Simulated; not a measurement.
The cell is an ordered 8-atom cell of InGaAs2 on the zincblende lattice (Cm); cell and atoms were relaxed with r2SCAN. The symmetry is Cm (No. 8, monoclinic); conventional cell a = 13.778 Å, b = 4.156 Å, c = 7.229 Å, β = 99.8°, 25.49 Å³ an atom. Ga is surrounded by 4 As at 2.46–2.49 Å; In is surrounded by 4 As at 2.62–2.64 Å; Ga is surrounded by 4 As at 2.45–2.49 Å; In is surrounded by 4 As at 2.62–2.65 Å; As is surrounded by 2 Ga at 2.49 Å and 2 In at 2.64 Å; As is surrounded by 2 Ga at 2.46 Å and 2 In at 2.62 Å; As is surrounded by 3 Ga at 2.47–2.49 Å and 1 In at 2.65 Å; As is surrounded by 1 Ga at 2.45 Å and 3 In at 2.62–2.63 Å.

```cif
data_structure
_symmetry_space_group_name_H-M 'Cm'
_symmetry_Int_Tables_number 8
_cell_length_a 13.7778
_cell_length_b 4.1558
_cell_length_c 7.2295
_cell_angle_alpha 90.000
_cell_angle_beta 99.850
_cell_angle_gamma 90.000
_cell_volume 407.84
loop_
_atom_site_label
_atom_site_type_symbol
_atom_site_symmetry_multiplicity
_atom_site_Wyckoff_symbol
_atom_site_fract_x
_atom_site_fract_y
_atom_site_fract_z
_atom_site_occupancy
Ga1 Ga 2 a 0.00193 0.00000 0.00605 1
In1 In 2 a 0.49786 0.00000 0.49497 1
Ga2 Ga 2 a 0.24729 0.50000 0.24474 1
In2 In 2 a 0.25261 0.00000 0.75594 1
As1 As 2 a 0.44671 0.00000 0.83034 1
As2 As 2 a 0.42856 0.50000 0.29364 1
As3 As 2 a 0.18357 0.00000 0.07571 1
As4 As 2 a 0.19147 0.50000 0.54861 1
```

3 runs of a PAW code on this cell differ in the functional (and in the settings that go with it). Levels are in eV from each run's valence top; v1 is the last filled band, c1 the first empty one.

Run A, mean stress +0.2 GPa (compression positive):
```
point     v4     v3     v2     v1    c1    c2
    Γ  -1.01  -0.09  -0.06   0.00  0.71  1.51
    C  -2.90  -2.07  -1.99  -1.36  2.88  2.92
   Y₂  -0.75  -0.72  -0.63  -0.52  1.49  1.82
   M₂  -1.82  -1.81  -0.90  -0.50  2.40  2.49
```

Run B, mean stress +2.4 GPa (compression positive):
```
point     v4     v3     v2     v1    c1    c2
    Γ  -0.92  -0.13  -0.06  -0.06  0.01  0.80
    C  -2.70  -1.92  -1.84  -1.26  2.21  2.25
   Y₂  -0.70  -0.68  -0.58  -0.47  0.79  1.12
   M₂  -1.72  -1.66  -0.82  -0.45  1.66  1.81
```

Run C, mean stress 0.0 GPa (compression positive):
```
point     v4     v3     v2     v1    c1    c2
    Γ  -0.96  -0.10  -0.07   0.00  0.35  1.14
    C  -2.77  -1.99  -1.91  -1.31  2.51  2.56
   Y₂  -0.73  -0.70  -0.60  -0.49  1.12  1.43
   M₂  -1.75  -1.73  -0.85  -0.47  1.98  2.09
```

Task: Match the runs to PBE, r2SCAN, HSE06.

Result: A is HSE06, B is PBE, C is r2SCAN. In order of the gap: PBE 0.01, r2SCAN 0.35, HSE06 0.71 eV.

(Calculated; spin-unpolarised; the phase may be known or hypothetical.)

No spin-orbit coupling is included; it can move band edges with weight on the heavy atoms by tenths of an eV.

The stress of a hybrid is loosely converged in these runs.

Gaps or overlaps of about a tenth of an eV are at the limit of these meshes: between the points read a gap can be smaller or closed.

The meshes of the hybrids are coarse, so their gaps aren't converged to the digits shown.

Wall times with 8 atoms in the input: PBE band structure, 11 s; r2SCAN single point, 15 s; PBE relaxation, 32 s; r2SCAN relaxation, 62 s; HSE06 single point, 2.4 min. They ran on 4 threads of AMD EPYC 9R45 (Zen 5). Launch command: `dft run input.yaml --threads 4 --pin off --max-ram 6451MiB --backend cpu --events-out ev --progress --plain --runs-dir out`. Each time covers all that its run computed. The hosts were shared, and the program was a development build.
